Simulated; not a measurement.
Computed with an electronic-structure code, DFT PBE, scalar-relativistic, plane waves, PAW. Cutoff 420 eV, Γ-centred meshes of about 0.25 Å⁻¹ or finer for metals and 0.3 Å⁻¹ for insulators (2π included), Gaussian smearing. Collinear spin where magnetic atoms keep a moment.

All energies are static (0 K, no zero-point motion).

Compare these two cells of TlCrF4, each relaxed at this level.

1. (ferromagnetic moments up to 2.3 μB)

Space group P4/mmm (No. 123). a = 3.864 Å, b = 3.864 Å, c = 6.576 Å, α = 90.00°, β = 90.00°, γ = 90.00°
| atom | site | symmetry | x | y | z |
| --- | --- | --- | --- | --- | --- |
| Cr | 1d | 4/mmm | 0.5000 | 0.5000 | 0.5000 |
| Tl | 1a | 4/mmm | 0.0000 | 0.0000 | 0.0000 |
| F | 2h | 4mm | 0.5000 | 0.5000 | 0.7889 |
| F | 2e | mmm. | 0.5000 | 0.0000 | 0.5000 |

2. (ferromagnetic moments up to 2.2 μB)

Space group I4/mmm (No. 139). a = 6.399 Å, b = 6.399 Å, c = 8.307 Å, α = 90.00°, β = 90.00°, γ = 90.00°
| atom | site | symmetry | x | y | z |
| --- | --- | --- | --- | --- | --- |
| Cr | 2b | 4/mmm | 0.0000 | 0.0000 | 0.5000 |
| Tl | 2a | 4/mmm | 0.0000 | 0.0000 | 0.0000 |
| F | 8h | m.2m | 0.2012 | 0.2012 | 0.5000 |

Question: Which form is favoured at zero pressure, and by what margin per atom?

Answer: Cell 1 is lower, by 288 meV/atom. Cell 1 has space group P4/mmm (No. 123), 16.4 Å³/atom and a gap of 0.44 eV on its mesh; cell 2 has space group I4/mmm (No. 139), 28.4 Å³/atom and a gap of 0.39 eV. Counting F atoms around Cr and Tl (those within 1.25 times the shortest such distance or 1.15 times the sum of covalent radii; a plus sign parts nearer from farther groups; the shortest distance is added where it is long for a bond), cell 1 has Tl 8+8 from 3.1 Å, Cr 6 and cell 2 has Tl 4 from 2.7 Å, Cr 4. Both come from trial cells of a structure search, whose lowest cell (P2_1/m, 16.8 Å³/atom) lies 20 meV/atom below the lower of the two.

No dispersion correction is applied, so the spacing and binding between layers, chains or molecules are poorly described (P4/mmm, I4/mmm), and this can change margins and order among such cells. Spin–orbit coupling, which can matter for Tl, is left out. Kohn–Sham gaps at this level usually fall short of measured ones. The missing spin–orbit coupling can work the other way here. No Hubbard U is applied to the 3d shell of Cr. The magnetic state reached may not be the lowest. Small gaps are read on the mesh alone, and bands can cross between its points. Cells relaxed within their symmetry can be saddle points. Some structure types and database cells were kept out of the candidates from the start, so a known form may be missing.

Time and hardware: 3 of the runs behind this (PBE cell relaxation; inputs of 6 to 12 atoms) needed 45 s to 14 min of wall time each, on one thread of Intel Xeon 6975P-C (Granite Rapids). Launch command: `dft run input.yaml --threads 1 --pin off --max-ram 2560MiB --backend cpu --events-out ev --progress --plain --runs-dir out`. The hosts were shared, so the times are rough. The program was a development build.
